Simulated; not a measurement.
## Calculated with an electronic-structure code: SrAg₄As₂, settings compared

input.yaml:

```yaml
crystal:
  lattice:
    - [2.243144, 3.885234, 0.0]
    - [-2.243144, 3.885234, 0.0]
    - [0.0, -2.590156, 8.344228]
  atoms:
    - { symbol: Sr, position: [0.0, 0.0, 0.0] }
    - { symbol: As, position: [0.2474, 0.2474, 0.7422] }
    - { symbol: As, position: [0.7526, 0.7526, 0.2578] }
    - { symbol: Ag, position: [0.1434, 0.1434, 0.4302] }
    - { symbol: Ag, position: [0.8566, 0.8566, 0.5698] }
    - { symbol: Ag, position: [0.4385, 0.4385, 0.3155] }
    - { symbol: Ag, position: [0.5615, 0.5615, 0.6845] }
  symmetry: { tolerance: 0.0003 }
kpoints:
  mp_grid: { grid: [5, 5, 5], shift: [0, 0, 0] }
magnetization:
  spin_polarized: false
scf:
  occupations: { method: fermi_dirac }
hamiltonian:
  pseudopotentials: { kind: paw }
  xc: pbe
basis:
  ecutwfc: 420
output:
  forces: true
  stress: true
  eigenvalues: true
```

Launch command:

```bash
dft run input.yaml --threads 1 --pin off --max-ram 2560MiB --backend cpu --events-out ev --progress --plain --runs-dir out
```

Origin of the cell: a known structure type with other elements, at an estimated volume, so it need not be a known compound.

The smearing width isn't typed, so it takes its default of 0.1 eV.

Output of this run (shortened):

```
Warning: crystal.lattice misses the space group found at crystal.symmetry.tolerance 3.0e-4 in a digit that the deck types, which is why this is a warning: making the lattice exact moves one o […]
Pseudopotentials: kind: paw
Pseudopotential: Sr, paw, valence charge 10, recommended cutoff 420 eV (normal), Sr.paw
Pseudopotential: As, paw, valence charge 15, recommended cutoff 420 eV (normal), As.paw
Pseudopotential: Ag, paw, valence charge 19, recommended cutoff 420 eV (normal), Ag.paw
Functional definition: PBE
  exchange = pbe_x(kappa = kappa, mu = beta*pi^2/3)
  correlation = pbe_c(beta = beta)
Crystal: 7 atoms, lattice volume = 145.442 Å³
Basis set: ecut = 420 eV, 2841 PW (Γ), exchange–correlation on 60×60×120 points (8 copies of the dense FFT grid, shifted against one another)
Bands: 70, of which v1, the nominal top of the filled ones, is band 58 counted from 1 (57 counted from 0)
Symmetry: 12 space group operations
[… 8 lines left out …]
Initial density: superposition of atomic densities (neutral atoms: chi_scale 0, normalization atom), corrected by the library's trained network
Functional: x = pbe(κ = 0.804, μ = 0.219515), c = pbe(β = 0.066725)
SCF iter   1: F=—  HF=-43620.406482 eV  Δρ=2.63e-3  dr2=2.79e-2  defer=20
SCF iter   2: F=—  HF=-43620.419988 eV  Δρ=3.30e-3  dr2=4.05e-2  defer=33
SCF iter   3: F=—  HF=-43620.412785 eV  Δρ=7.34e-4  dr2=9.13e-4  defer=33
SCF iter   4: F=—  HF=-43620.412550 eV  Δρ=4.24e-4  dr2=3.06e-4  defer=33
SCF iter   5: F=—  HF=-43620.412486 eV  Δρ=8.09e-5  dr2=3.43e-5  defer=33
SCF iter   6: F=—  HF=-43620.412494 eV  Δρ=3.51e-5  dr2=5.12e-6  defer=30
SCF iter   7: F=—  HF=-43620.412494 eV  Δρ=9.18e-6  dr2=5.03e-7  defer=29
SCF iter   8: F=-43620.412494 eV  HF=-43620.412494 eV  Δρ=2.84e-6  dr2=4.70e-8
SCF 1 converged in 8 iterations: F = -43620.412494 eV  dr2 = 4.70e-8
SCF converged after 8 iterations
Free energy (F): -43620.412494 eV
Harris-Foulkes:  -43620.412494 eV  (|F-HF|=2.56e-8)
Internal energy: -43620.368276 eV  (E = F + TS)
E sigma→0 (E₀):  -43620.390385 eV
Entropy (-TS):   -0.044218 eV (-6.317 meV/atom)
Fermi energy:    13.700709 eV
--- Per-component energies (eV) ---
  E_band       = -1672.942851
  E_kinetic    = 2565.420838
  E_local      = -19672.982558  (includes V_loc(G=0)·N_el)
  E_nonlocal   = -818.387477
  E_hartree    = 9370.589311
  E_xc         = -1073.811120
  E_vxc        = -1263.901924  (∫ρ·V_xc dr)
  E_paw        = -21974.396739  (= ΣΔE_a)
  E_vpaw       = -1224.246043  (= ΣTr[D̂ρ^β])
  E_aug_tail   = 0.001259  (compensation charges beyond the density's cutoff)
  E_ewald      = -12016.801789
  E_smearing   = -0.044218  (= −TS)
  Σ components = -43620.412494   (vs F -43620.412494, Δ=0.00e0)
--- Forces (eV/Å), atoms counted from 1 ---
  atom   1  Sr     0.000000     0.000000     0.000000
  atom   2  As     0.000000    -0.000000     1.366245
  atom   3  As     0.000000     0.000000    -1.366245
  atom   4  Ag     0.000000     0.000000    -0.133173
  atom   5  Ag     0.000000    -0.000000     0.133173
  atom   6  Ag     0.000000     0.000000    -0.535850
  atom   7  Ag    -0.000000     0.000000     0.535850
  max |Σ_I F_I| component: 6.94e-18 eV/Å
--- Stress (GPa, compression-positive) ---
        7.301327       0.000000       0.000000
        0.000000       7.301327       0.000000
        0.000000       0.000000       3.478125
  P = ⅓ Tr σ = 6.0269 GPa (60.269 kbar)
```

The same input was run again with these changes:

1. `basis.ecutwfc` 420 → "800 eV"
2. `scf.algorithm` default → direct_min
3. `magnetization` { spin_polarized: false } → { spin_polarized: true } (starts: flip); `hamiltonian.pseudopotentials` { kind: paw } → { kind: paw, source: jth }; typed moments: none
4. `scf.max_iter` default → 5

| run | end | SCF iterations | P (GPa) | max force component (eV/Å) | moment (μB) | ΔE(σ→0) (meV/atom) |
| --- | --- | --- | --- | --- | --- | --- |
| base | converged | 8 | 6.03 | 1.366 | – | 0 |
| 1 | converged | 8 | 6.02 | 1.365 | – | -1.55 |
| 2 | converged | 6 | 6.03 | 1.366 | – | 0.00 |
| 3 | converged | 14 | 6.11 | 1.376 | 0.00 | – |
| 4 | SCF not converged | 5 | – | – | – | – |

Energies are compared only where functional, datasets, charge and starting cell are the same.

Caveats of the base run: the k mesh is coarse if the cell is a metal.

Run 3: spin is on but no moment was typed; the cutoff lies below the datasets' advice.

The base run ran for 13 s on 1 thread of Arm Neoverse V1, with other jobs on the host, peak memory 0.47 GiB, from the program's own first density.
